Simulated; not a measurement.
An input for a plane-wave PAW code:

```yaml
crystal:
  lattice:
    - [4.3803712995, -0.043803713, 0.0]
    - [-2.228120778, 3.8154146799, 0.0]
    - [0.0, 0.0, 3.6820837713]
  atoms:
    - { symbol: Th, position: [0.0, 0.0, 0.0] }
    - { symbol: Rh, position: [0.6666666667, 0.3333333333, 0.5] }
    - { symbol: Ge, position: [0.3333333333, 0.6666666667, 0.5] }
basis:
  ecutwfc: 420
  ecutrho_ratio: 4
kpoints:
  mp_grid: { grid: [8, 8, 8] }
hamiltonian:
  xc: pbesol
scf:
  occupations: { method: gaussian, width: 0.05 }
output:
  forces: true
  stress: true
  eigenvalues: true
```

The start was a prototype's sites filled with these elements, not a measured cell.

**Question.** Predict the main results.

**Answer.** Pressure -0.1 GPa, gap on the mesh zero (metallic), largest force component 0.198 eV/Å (PBEsol, scalar-relativistic).

Output, machine lines left out:

```
Pseudopotentials: kind: paw
Pseudopotential: Th, paw, valence charge 12, recommended cutoff 420 eV (normal), Th.paw
Pseudopotential: Rh, paw, valence charge 17, recommended cutoff 420 eV (normal), Rh.paw
Pseudopotential: Ge, paw, valence charge 14, recommended cutoff 420 eV (normal), Ge.paw
Crystal: 3 atoms, lattice volume = 61.179 Å³
Basis set: ecut = 420 eV, 1207 PW (Γ), exchange–correlation on 60×60×50 points (8 copies of the dense FFT grid, shifted against one another)
Bands: 26, of which v1, the nominal top of the filled ones, is band 22 counted from 1 (21 counted from 0)
Symmetry: 2 space group operations
Space group: Pm (ITA 6), of the structure as read, at distance tolerance 3.9e-5 Å
k-points: 170 of 512 (time reversal used)
Initial density: superposition of atomic densities (neutral atoms: chi_scale 0, normalization atom), corrected by the library's trained network
Initial wavefunctions: pseudopotential atomic-orbital guess
Functional: x = pbesol(κ = 0.804, μ = 0.12346), c = pbesol(β = 0.046)
```

SCF trace (energy estimate counted from the last row):
```
iteration   ΔE (eV)  density residual (eV)
        1    -0.006                5.88e-2
        2  -1.1e-03                7.86e-3
        3  -1.7e-04                6.61e-4
        4  -7.2e-05                6.30e-5
        5  -2.0e-06                9.36e-6
        6     0.000                1.14e-6
        7     0.000                4.31e-8
```

```
SCF 1 converged in 7 iterations: F = -23651.112984 eV  dr2 = 4.31e-8
SCF converged after 7 iterations
Free energy (F): -23651.112984 eV
E sigma→0 (E₀):  -23651.111486 eV
Entropy (-TS):   -0.002996 eV (-0.999 meV/atom)
Fermi energy:    16.345366 eV
--- Forces (eV/Å), atoms counted from 1 ---
  atom   1  Th     0.10984338    -0.00187555     0.00000000
  atom   2  Rh    -0.19804747    -0.01315627     0.00000000
  atom   3  Ge     0.08820090     0.01503335     0.00000000
--- Stress (GPa, compression-positive) ---
       -0.162682       0.920826       0.000000
        0.920826      -0.067503       0.000000
        0.000000       0.000000      -0.067214
  P = ⅓ Tr σ = -0.0991 GPa (-0.991 kbar)
```

Total energies depend on the potentials used, so only differences within one code and one set of settings carry meaning.

 Spin–orbit coupling, which matters for such heavy elements, is left out. The cell is a metal with an odd number of electrons, and spin polarisation wasn't tried.

Time and hardware: of two timed runs behind this (PBEsol single point; inputs of 3 atoms), the shorter took 4.4 s of wall time and the longer 14 s, on 4 threads of Arm Neoverse V2. Launch command: `dft run input.yaml --threads 4 --pin off --max-ram 4096MiB --backend cpu --events-out ev --progress --plain --runs-dir out`. The hosts were shared, and the program was a development build.
